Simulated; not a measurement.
Input and output of a single-point calculation on a free-standing puckered monolayer of AsSb (a plane-wave code, PBE). The cell was relaxed with r2SCAN and then strained (xy shear, engineering strain (angle) +4.0 %), with the atoms relaxed again with r2SCAN; k points keep the names of the unstrained zone.

input.yaml:
```yaml
crystal:
  lattice:
    - [4.9129172374, 0.0982583447, 0.0]
    - [0.0788960237, 3.9448011855, 0.0]
    - [0.0, 0.0, 28.6240584356]
  atoms:
    - { symbol: As, position: [0.0484567216, 0.0071862404, 0.3737212416] }
    - { symbol: Sb, position: [0.4160693099, 0.4910975012, 0.379945932] }
    - { symbol: Sb, position: [0.5839306901, 0.5089024988, 0.2838313602] }
    - { symbol: As, position: [0.9515432784, -0.0071862404, 0.2900560506] }
  periodic: [true, true, false]
kpoints:
  mp_grid: { grid: [6, 6, 1] }
  band_path:
    path:
      - [0.0, 0.0, 0.0]
      - [0.5, 0.0, 0.0]
      - [0.5, 0.5, 0.0]
      - [0.0, 0.5, 0.0]
      - [0.4, 0.0, 0.0]
      - [0.38151, -0.002604, 0.0]
    npoints: 1
hamiltonian:
  xc: pbe
scf:
  occupations: { method: fermi_dirac, width: 0.02 }
  n_extra_bands: 5
output:
  forces: true
  stress: true
  eigenvalues: true
  write_density: true
  write_potential: true
  elf: true
  volumetric_format: npy
```

Run as `dft run input.yaml --threads 4 --pin off --max-ram 5529MiB --backend cpu --events-out ev --progress --plain --runs-dir out`. It took 8.2 s on 4 threads of Arm Neoverse V2, on a shared host, load about 0.7 per core; peak host memory 1.1 GiB.

The log, with set-up remarks and timings taken out:
```
Functional definition: PBE
Crystal: 4 atoms, lattice volume = 554.526 Å³
Basis set: ecut = 420 eV, 10875 PW (Γ)
Bands: 35, of which v1, the nominal top of the filled ones, is band 30 counted from 1 (29 counted from 0)
Symmetry: 2 space group operations
Space group: P-1 (ITA 2)
k-points: 20 of 36
preconditioner: auto → Resta (q_TF=auto, 1.883 Å⁻¹)  ε∞=1.8  [insulator: Δε(μ)=0.727 eV  σ=0.020 eV  ℏωp=7.1 eV]
SCF 1 converged in 6 iterations: F = -22680.947433 eV  dr2 = 8.02e-8
Free energy (F): -22680.947433 eV
Fermi energy:    -4.056900 eV
--- Per-component energies (eV) ---
  E_band       = -1658.042354
  E_kinetic    = 618.010719
  E_local      = -100808.611523
  E_nonlocal   = -616.978672
  E_hartree    = 50010.823502
  E_xc         = -434.083228
  E_vxc        = -349.019342
  E_paw        = -12819.993105
  E_vpaw       = -523.077073
  E_ewald      = 41369.884861
--- Forces (eV/Å), atoms counted from 1 ---
  atom   1  As    -0.23101      0.03060      0.21422
  atom   2  Sb      0.23001    -0.02701      0.16414
  atom   3  Sb    -0.23001      0.02701    -0.16414
  atom   4  As      0.23101    -0.03060    -0.21422
--- 2D stress c σ (N/m, compression-positive) ---
        0.697938      -0.643485       0.000000
       -0.643485       0.985776       0.000000
        0.000000       0.000000       0.000000
  P = ½ c Tr σ = 0.8419 N/m
```

The file bands.tsv (bands near the Fermi energy, numbered from 0, rounded):
```tsv
# k_distance	band_25	band_26	band_27	band_28	band_29	band_30	band_31	band_32	band_33
# fermi_ev = -4.056900
# [0, 0, 0] at k_distance = 0.000000
# [0.5, 0, 0] at k_distance = 0.639839
# [0.5, 0.5, 0] at k_distance = 1.436706
# [0, 0.5, 0] at k_distance = 2.076545
# [0.4, 0, 0] at k_distance = 3.040716
# [0.38151, -0.002604, 0] at k_distance = 3.064575
# levels_relative_to = fermi_ev
0.000	-3.824	-2.968	-1.881	-1.432	-0.518	0.347	1.605	2.013	2.757
0.640	-2.636	-2.308	-1.675	-1.023	-0.744	0.752	1.106	2.168	2.405
1.437	-4.496	-4.130	-3.730	-2.033	-1.419	1.931	2.036	3.529	3.955
2.077	-3.236	-2.721	-2.059	-2.046	-1.915	0.501	0.828	1.061	1.651
3.041	-2.416	-2.323	-1.681	-1.597	-0.226	0.402	1.399	1.953	2.087
3.065	-2.456	-2.234	-1.815	-1.574	-0.197	0.388	1.432	1.900	2.077
```
In order the rows are Γ, X, S, Y, Γ–X (0.80), (0.382, -0.003, 0).

Planar averages along the third cell vector, from rho_z.tsv and v_z.tsv (valence density with its augmentation; electrostatic potential energy of an electron):
```
z (Å)  ρ (e/Å³)  v_es (eV)
 3.73    0.0000       0.00
 4.17    0.0000       0.00
 4.77    0.0002       0.00
 5.22    0.0007      -0.02
 5.67    0.0022      -0.05
 6.26    0.0117      -0.28
 6.71    0.0396      -0.95
 7.16    0.1229      -3.32
 7.75    0.6311      -9.70
 8.20    1.5951     -10.23
 8.65    0.7165      -9.47
 9.24    0.1677      -4.03
 9.69    0.1590      -3.56
10.29    0.5672      -9.17
10.73    1.5936     -10.15
11.18    0.7770     -10.03
11.78    0.1442      -3.96
12.22    0.0471      -1.14
12.67    0.0141      -0.33
13.27    0.0027      -0.06
13.72    0.0008      -0.02
14.16    0.0002      -0.01
14.76    0.0000       0.00
15.21    0.0000       0.00
```

The PBE gap is indirect, 0.54 eV (k = (0.382, -0.003, 0) to Γ), below the direct gap of 0.58 eV at k = (0.382, -0.003, 0). The gap is the least over the mesh and the extra points. With the atoms held, the mean in-plane stress is +0.84 N/m (compression positive). The largest force is 0.32 eV/Å.

All values are calculated for a non-magnetic cell, which may be hypothetical.

No spin-orbit coupling is included; it can move band edges with weight on the heavy atoms by tenths of an eV.
